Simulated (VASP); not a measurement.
SiTe2, 3 atoms in the cell. It takes space group R3m (No. 160, trigonal). Conventional cell: a = 3.857 Å, b = 3.857 Å, c = 18.124 Å, α = 90.00°, β = 90.00°, γ = 120.00°. Si (site symmetry 3m) has 6 Te at 2.82 to 2.86 Å as nearest neighbours. Around Te (site symmetry 3m) lie 3 Si at 2.86 Å. Around Te (site symmetry 3m) lie 3 Si at 2.82 Å. The cell was built by a generator and needn't be a form met in nature.

```yaml
Program: VASP 6.6.1
Task: single point
Functional: PBE
Potentials_or_basis: VASP PAW PBE potentials, release 64 (Si, Te)
Cutoff: 520 eV
k_mesh: 8 × 8 × 8
Occupations: fermi-dirac, width 0.02 eV
Spin: no spin polarisation
Dipole_correction: no
Further_INCAR_settings: ALGO = Fast; EDIFF = 1e-06; NBANDS = 15
```

Potentials or basis: VASP PAW PBE potentials, release 64 (Si, Te).

Run with:

```console
$ cat potpaw_PBE.64/Si/POTCAR potpaw_PBE.64/Te/POTCAR > POTCAR
$ mpirun -np 1 vasp_std > vasp.out
```

Hardware: 1 thread of Intel(R) Xeon(R) Platinum 8488C (Sapphire Rapids), with other jobs on the host.

Q: Estimate the wall time of this run.

A: Wall time 2.1 min on 1 thread of Intel(R) Xeon(R) Platinum 8488C (Sapphire Rapids), on a shared host, peak memory 0.35 GiB. Counts: scf iterations 11, k points 65.
